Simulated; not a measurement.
Computed with an electronic-structure code, DFT PBE, scalar-relativistic, plane waves, PAW. All cells share a 420 eV cutoff and Γ-centred k meshes spaced at most about 0.3 Å⁻¹ (about 0.25 or finer for metals, 2π included). No spin polarisation.

Temperature and zero-point effects are left out.

Compare these two cells of Ge2Bi2S, each relaxed at this level.

A.

```yaml
crystal:
  lattice:
    - [-2.17289, 6.03574, 3.09910]
    - [2.17289, -6.03574, 3.09910]
    - [2.17289, 6.03574, -3.09910]
  atoms:
    - { symbol: Ge, position: [0.67542, 0.02138, 0.65404] }
    - { symbol: Ge, position: [0.36733, 0.02138, 0.34596] }
    - { symbol: Bi, position: [0.09645, 0.23478, 0.86167] }
    - { symbol: Bi, position: [0.37311, 0.23478, 0.13833] }
    - { symbol: S, position: [0.73769, 0.23769, 0.50000] }
```

B.

```yaml
crystal:
  lattice:
    - [-2.04764, 2.04764, 7.48966]
    - [2.04764, -2.04764, 7.48966]
    - [2.04764, 2.04764, -7.48966]
  atoms:
    - { symbol: Ge, position: [0.82470, 0.82470, 0.00000] }
    - { symbol: Ge, position: [0.17530, 0.17530, 0.00000] }
    - { symbol: Bi, position: [0.62087, 0.62087, 0.00000] }
    - { symbol: Bi, position: [0.37913, 0.37913, 0.00000] }
    - { symbol: S, position: [0.00000, 0.00000, 0.00000] }
```

Problem. Which would you expect to be lower, and how large is the difference?

Solution. A is lower, by 211 meV/atom. A has space group Imm2 (No. 44), 32.5 Å³/atom and no gap on its mesh; B has space group I4/mmm (No. 139), 25.1 Å³/atom and no gap. The lower one is the more open, so pressure narrows the difference. In A, Ge is surrounded by 1 S at 2.29 Å and 3 Bi at 2.81–2.83 Å; around Bi lie 3 Ge at 2.81–2.83 Å and 1 Bi at 3.34 Å; S is surrounded by 2 Ge at 2.29 Å. In B, Ge is surrounded by 1 S at 2.63 Å and 5 Bi at 3.01–3.05 Å; Bi is surrounded by 5 Ge at 3.01–3.05 Å, 4 S at 3.42 Å and 1 Bi at 3.62 Å; around S lie 2 Ge at 2.63 Å and 8 Bi at 3.42 Å. Both come from invented guesses. The lowest form computed isn't among them: it has space group Cmc2_1 (No. 36), 31.6 Å³/atom and lies 11 meV/atom below the best shown.

Spin–orbit coupling, which can matter for Bi, is left out. Cells relaxed within their symmetry can be saddle points. Some types were kept out of the candidates beforehand, so the set may lack a known form.
